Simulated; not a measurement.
A crystal relaxed with r2SCAN+rVV10 has space group R3m:H (No. 160) and a = 4.283 Å, c = 30.257 Å.

```
atom  site       x       y       z
  Sb    3a  0.3333  0.6667  0.2697
  Xx    3a  0.3333  0.6667  0.0652
  Te    3a  0.6667  0.3333  0.1146
  Te    3a  0.0000  0.0000  0.2145
  Te    3a  0.0000  0.0000  0.0027
```

With r2SCAN the valence top lies at k = (0.411, 0.484, 0.484) and the conduction bottom at k = (-0.096, 0.328, 0.328), 0.13 eV higher; the smallest vertical gap, at T, is 0.74 eV. HSE06 gives an indirect gap of 0.29 eV, from k = (0.411, 0.484, 0.484) to k = (-0.096, 0.328, 0.328); the least direct gap is 0.85 eV at T. Meshes: r2SCAN 8×8×8, HSE06 4×4×4.

**Question.** Which element is Xx?
A. B
B. In
C. Ga
D. Al

**Answer.** B. Xx is In: a 5-atom cell of InSbTe3 built on the tetradymite structure (relaxed group R3m). Sb is surrounded by 6 Te at 2.98–3.19 Å; In is surrounded by 6 Te at 2.89–3.11 Å; Te is surrounded by 3 In at 2.89 Å; Te is surrounded by 3 Sb at 2.98 Å; Te is surrounded by 3 In at 3.11 Å and 3 Sb at 3.19 Å.

These are computed values for a spin-unpolarised cell that may be hypothetical; none is a measurement.

No spin-orbit coupling is included; it can move band edges with weight on the heavy atoms by tenths of an eV.

Where an edge lies off the special points, it is a point of the mesh or the k point where a search put PBE's edge or least direct gap, reused for the other functionals, whose own edges may lie a little apart.

Coordinates of k points refer to the reciprocal vectors of the primitive cell of the runs.

Cost: 5 timed runs behind this (inputs of 5 atoms) took 28 s to 2.9 min of wall time each (median 47 s), on 2 threads of AMD EPYC 7R13 (Zen 3), plus one NVIDIA H100 GPU for one of the runs. Of these: PBE band structure, 28 s on 2 threads; r2SCAN+rVV10 relaxation, 2.9 min on 2 threads. The times give a sense of scale, and aren't a controlled comparison. The hosts were shared with other jobs. The program was a development build.
